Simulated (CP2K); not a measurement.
TaN:

```xyz
4
Lattice="3.3991 0.0000 0.0000 0.0000 3.3991 0.0000 0.0000 0.0000 4.9770" Properties=species:S:1:pos:R:3 pbc="T T T"
Ta    0.0000    0.0000    0.0000
Ta    1.6996    1.6996    0.0000
N     1.6996    0.0000    1.3288
N     0.0000    1.6996    3.6481
```

The cell was built by a generator and needn't be a form met in nature.

Base run:

| Quantity | Value |
| --- | --- |
| Program | CP2K 2026.2 |
| Functional | BLYP |
| Potentials or basis | GTH_POTENTIALS Ta GTH-PBE-q13, N GTH-BLYP-q5; TZVP-MOLOPT-PBE-GTH basis |
| Density cutoff | 6123 eV |
| k mesh | 8 × 8 × 6 |
| Occupations | fermi-dirac, width 0.05 eV |
| Spin | no spin polarisation |

Its results: band gap on the k mesh none (metal or under the smearing width); pressure 40.3 GPa; largest force 2.544 eV/Å.

Task: The run is repeated on the same cell with these changes: dispersion from none to D3(BJ). What comes out?

Result: Band gap on the k mesh none (metal or under the smearing width); pressure 30.2 GPa; largest force 2.501 eV/Å.

Dispersion adds attraction, which lowers the pressure at fixed volume and, as a term added to the energy, leaves the levels alone.

Caveats: the potentials were made for another functional, which shifts forces and pressure; the pressure on the cell as given is tens of GPa; the basis of atomic orbitals isn't converged, which shifts pressures, moduli and gaps; pairwise dispersion overbinds metals, which lowers pressure and volume (some runs).

Wall time of the runs with 4 atoms in the input: BLYP single point, 47 s; BLYP+D3(BJ) single point, 47 s. They ran on one thread of AMD EPYC 9R45 (Zen 5). Launch command: `OMP_NUM_THREADS=1 cp2k.psmp -i tan_scf.inp -o tan_scf.out`. This isn't a like-for-like benchmark. The hosts were shared with other jobs, which can slow a run.
